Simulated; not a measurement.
## Co, diamond: geometry optimisation

Method: DFT, revPBE, plane waves (420 eV) with PAW, scalar-relativistic. (PAW data from PBE, frozen cores regenerated.)

k-point mesh 11×11×11, Fermi-Dirac smearing 0.05 eV, starting moments 1.70 ×2 μB. Cell and atoms relax.

Starting structure:

```yaml
crystal:
  lattice:
    - [0.0, 2.4634331982, 2.4634331982]
    - [2.4634331982, 0.0, 2.4634331982]
    - [2.4634331982, 2.4634331982, 0.0]
  atoms:
    - { symbol: Co, position: [0.125, 0.125, 0.125], spin: 1.7 }
    - { symbol: Co, position: [0.875, 0.875, 0.875], spin: 1.7 }
hamiltonian:
  xc: revpbe
  pseudopotentials:
    kind: paw
    paw:
      Co: "pseudopotentials/Co.paw"
basis:
  ecutwfc: 420
  fft_grid_basis: typed
kpoints:
  mp_grid: { grid: [11, 11, 11], shift: [0, 0, 0] }
magnetization:
  spin_polarized: true
scf:
  occupations: { method: fermi_dirac, width: 0.05 }
relax:
  max_steps: 60
  f_tol: 0.01
  cell: {}
output:
  write_density: true
  write_potential: true
  elf: true
  volumetric_format: npy
```

Question: What cell does the relaxation end in?

Answer: Fd-3m (spin ignored) with a = 5.121 Å; 16.79 Å³ per atom against 14.95 at the start (12.3 %).

Question: How much energy does the relaxation gain?

Answer: 72.8 meV per atom.

Path of the relaxation (the plane waves are chosen anew near the end, which can shift the energy a little):

| step | E − E(final) (meV/atom) | V (Å³/atom) | P (GPa) | max force (eV/Å) |
| --- | --- | --- | --- | --- |
| 0 | 72.78 | 14.949 | 14.10 | 0.000 |
| 1 | 16.47 | 15.893 | 5.67 | 0.000 |
| 2 | 3.32 | 16.596 | 0.78 | 0.000 |
| 3 | 3.11 | 16.713 | 0.05 | 0.000 |
| 4 | 3.12 | 16.721 | 0.00 | 0.000 |
| 5 | 0.10 | 16.721 | 0.41 | 0.000 |
| 6 | 0.05 | 16.788 | 0.05 | 0.000 |
| 7 | 0.00 | 16.788 | 0.04 | 0.000 |

Question: Which magnetic state does it end in?

Answer: ferromagnetic, net 1.75 μB per atom; moments 1.78 ×2 μB.

The revPBE relaxation behind this (2 atoms in its input) took 18 s of wall time on 2 threads (processor not recorded). The program was a development build.
